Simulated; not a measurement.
Theory: DFT PBE, scalar-relativistic, plane waves, PAW. All cells share a 420 eV cutoff and Γ-centred k meshes spaced at most about 0.3 Å⁻¹ (about 0.25 or finer for metals, 2π included). No spin polarisation.

All energies are static (0 K, no zero-point motion).

Two forms of MgSi3N were relaxed alike.

A.

```xyz
5
Lattice="2.3247 -4.1265 0.0000 2.3247 4.1265 0.0000 0.0000 0.0000 5.1690" Properties=species:S:1:pos:R:3 pbc="T T T"
Mg    0.0000    0.0000    2.5845
Si    2.3247   -1.7323    0.0000
Si    2.3247    1.7323    0.0000
Si    0.0000    0.0000    0.0000
N     2.3247    0.0000    0.0000
```

B.

```xyz
5
Lattice="4.9917 0.0000 0.0000 -2.4958 4.3229 0.0000 0.0000 0.0000 3.9891" Properties=species:S:1:pos:R:3 pbc="T T T"
Mg    0.0000    0.0000    0.0000
Si    2.4958    0.0000    1.9945
Si   -1.2479    2.1615    1.9945
Si    1.2479    2.1615    1.9945
N     0.0000    0.0000    1.9945
```

Question: Which form is favoured at zero pressure, and by what margin per atom?

Answer: A is lower, by 233 meV/atom. A has space group Cmmm (No. 65), 19.8 Å³/atom and no gap on its mesh; B has space group P6/mmm (No. 191), 17.2 Å³/atom and no gap. A and B both hold Si–Si nets. The lower one is the more open, so pressure narrows the difference. Even the lower one lies +0.48 eV/atom against the reference forms of the elements (uncorrected), so neither is stable at this level. In A, Mg has 2 Si at 2.58 Å; Si on a site of symmetry m2m has 1 N at 1.73 Å, 3 Si at 2.39–2.42 Å and 2 Si at 2.90 Å; around N lie 2 Si at 1.73 Å and 2 Si at 2.32 Å; 1 more site not described. In B, Mg is surrounded by 2 N at 1.99 Å; Si has 4 Si at 2.50 Å and 2 N at 2.50 Å; N is surrounded by 2 Mg at 1.99 Å and 6 Si at 2.50 Å. Both come from invented guesses. Shaken at random and relaxed again, B falls into a cell with space group Pm (No. 6), 0.76 eV/atom lower and the lowest form computed, so it is a saddle point or a shallow minimum.

Cells without such a test can be saddle points. Some structure types and database cells were kept out of the candidates from the start, so a known form may be missing.
